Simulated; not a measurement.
Electric field gradients in SnO2

The cell is a measured structure from the Crystallography Open Database (COD), ions relaxed with PBE at fixed cell.

```yaml
crystal:
  lattice:
    - [4.73800, 0.00000, 0.00000]
    - [0.00000, 4.73800, 0.00000]
    - [0.00000, 0.00000, 3.18650]
  atoms:
    - { symbol: Sn, position: [0.00000, 0.00000, 0.00000] }
    - { symbol: Sn, position: [0.50000, 0.50000, 0.50000] }
    - { symbol: O, position: [0.30540, 0.30540, 0.00000] }
    - { symbol: O, position: [0.19460, 0.80540, 0.50000] }
    - { symbol: O, position: [0.69460, 0.69460, 0.00000] }
    - { symbol: O, position: [0.80540, 0.19460, 0.50000] }
```

Sites (sets of like atoms) are named by element and the number of their first atom in this list.

Method: Kohn–Sham DFT, PBEsol, plane waves and PAW, scalar-relativistic, 420 eV cutoff, Γ-centred 7×7×9 k-points, Fermi–Dirac smearing 0.02 eV.

V_zz is the principal component of the electric field gradient with the largest magnitude, η = (V_xx − V_yy)/V_zz and C_Q = eQV_zz/h. Directions are in the Cartesian axes of the cell vectors above, for the atom listed; none is given where the gradient is under 0.02 or η is above 0.95.

Task: Give the quadrupolar parameters of the distinct sites.

Result: 

```tsv
site	first atom	first shell	V_zz (10²¹ V/m²)	η	direction of V_zz (x, y, z)
Sn	1	6 O at 2.05–2.06 Å	5.69	0.53	0.71 -0.71 0.00
O	3	3 Sn at 2.05–2.06 Å	-10.53	0.14	0.71 -0.71 0.00
```

At O V_zz stands upright on the plane through its three neighbours (within 1°).

At this cell the principal stresses reach 5 GPa in size with PBEsol, which can matter for small gradients. Without spin–orbit coupling (the program notes it for Sn) the gradients can shift by some per cent, and by up to a factor of two, as the program warns.

The run took 6.5 s of wall time (6 s of CPU time) and 0.45 GiB at its peak, on 1 thread of Intel Xeon 6975P-C (Granite Rapids) (x86_64; 16 cores open to the job, memory cap 3.0 GiB, no GPU), a shared host with a load of 1.7 a core.
